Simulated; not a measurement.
## A sheet of InP under strain

A free-standing layer, 2 atoms in a cell of 4.202 × 4.202 Å at 120° (honeycomb type), 0.50 Å between its outer nuclei, built from a prototype, its stability not tested in these runs. The program: PBE+D3(BJ), PAW, 420 eV, 9×9×1 mesh. It is strained by x per cent equally along both axes, atoms relaxed; y is the tensile stress along x per length. The small cell can't ripple, as a free sheet would under compression.

| x (%) | y (N/m) |
| --- | --- |
| -4.0 | -2.87 |
| -2.0 | -1.39 |
| 0.0 | 0.00 |
| 2.0 | 1.24 |
| 4.0 | 2.29 |
| 7.0 | ? |

Question: Fit y = c1 x + c2 x² to the other rows, give the stiffness, and predict the missing row.

Answer: Least squares on the rows shown. y = 0.6475 x − 0.01816 x². The stiffness C11 + C12 is 100 c1 = 65 N/m, and the parabola would peak at x = 18 %, far outside the rows, so that is no strength. At x = 7.0 the fit asked for gives 3.64 N/m. The run gave 3.27 N/m, so the fit is 0.37 N/m too high, 6 % of the span of the series, against an rms of 0.02 N/m on the fitted rows. The row lies outside the fitted range. With a term in x³ added, a fit to the same known rows predicts 3.38 N/m, so most of the miss is curvature that the known rows already hold. The records add, with no proof that it causes the miss: the gap is closed there and open in the run one row up.

Where the gap has closed, the smearing of 0.02 eV or less is narrow for a metal on this mesh.

Wall-clock times with 2 atoms in the input, where recorded: PBE+D3(BJ) relaxation (5 runs), 43 to 52 s each on one thread (processor not recorded); PBE+D3(BJ) cell relaxation, 1.7 min on one thread of Intel Xeon at 2.5 GHz (Skylake/Cascade Lake). The times give a sense of scale, and aren't a controlled comparison. Some hosts were shared with other jobs. The program was a development build.
